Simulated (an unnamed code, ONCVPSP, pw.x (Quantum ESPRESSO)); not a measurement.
**What a changed setting does to a pw.x run (sc Ta)**

Potential: optimised norm-conserving Vanderbilt (ONCV), ONCVPSP 4.0.1.1 (patched build), PBE; core [Kr] 4d10 4f14, reference 5s2 5p6 5d3 6s2; waves: 5s+6s: rc 1.42 bohr, ncon 4, nbas 7, qcut 6 1/bohr, 2 projectors; 5p: rc 1.98 bohr, ncon 3, nbas 7, qcut 6.1 1/bohr, 2 projectors, debl 1.6 Ha; 5d: rc 2.02 bohr, ncon 4, nbas 9, qcut 6.1 1/bohr, 2 projectors, debl 1.1 Ha; local part: polynomial inside 0.96 bohr (lpopt 4, dvloc0 0 Ha); core correction: polynomial model core, fcfact 0.25.

The reference run (k-mesh 12³, cutoffs 145/580 Ry, Fermi–Dirac 0.01 Ry, mixing_beta 0.4, conv_thr 1e-9, no spin) gives -0.18 GPa at 20.376 Å³/atom, where all-electron LAPW gives 1.79 GPa. This run, with its own iteration cap, changes smearing to box, a wrong or extreme entry chosen on purpose.

```
&control
  calculation='scf', prefix='x', pseudo_dir='./', outdir='./tmp', tstress=.true., disk_io='none'
/
&system
  ibrav=0, nat=1, ntyp=1, ecutwfc=145, ecutrho=580, nbnd=14,
  occupations='smearing', smearing='box', degauss=0.01
/
&electrons
  conv_thr=1e-09, mixing_beta=0.4, electron_maxstep=70
/
ATOMIC_SPECIES
Ta 1.0 Ta.UPF
CELL_PARAMETERS angstrom
  2.73132247 0.00000000 0.00000000
  0.00000000 2.73132247 0.00000000
  0.00000000 0.00000000 2.73132247
ATOMIC_POSITIONS crystal
Ta 0.0000 0.0000 0.0000
K_POINTS automatic
12 12 12 0 0 0
```

```bash
pw.x < Ta.scf.in > Ta.scf.out
```

How does the run end?

It stops with "set_occupations: smearing box unknown".

```
Error in routine  set_occupations (1):
      smearing box unknown
```

Time and hardware: one of the runs behind this, made with ONCVPSP, took 6.6 s of wall time on one thread of Arm Neoverse N1. Launch command: `oncvpsp.x < Ta.dat > Ta.out`. The host was shared, so the time is rough. Quantum ESPRESSO was version 7.5.
